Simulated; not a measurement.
K, fcc: geometry optimisation

The calculation used DFT, PBE, plane waves (420 eV) with PAW, scalar-relativistic.

k-point mesh 8×8×8, Fermi-Dirac smearing 0.1 eV, no spin polarisation. Cell and atoms relax.

Starting structure:

```xyz
1
Lattice="0.0000 3.2915 3.2915 3.2915 0.0000 3.2915 3.2915 3.2915 0.0000" Properties=species:S:1:pos:R:3 pbc="T T T"
K     0.0000    0.0000    0.0000
```

What cell does the relaxation end in?

Fm-3m with a = 6.668 Å; 74.13 Å³ per atom against 71.32 at the start (3.9 %).

How much energy does the relaxation gain?

1.4 meV per atom.

The PBE relaxation behind this took 7.8 s on one thread of Intel Xeon Platinum 8259CL (Skylake/Cascade Lake). The host was shared with other jobs. The program was a development build.
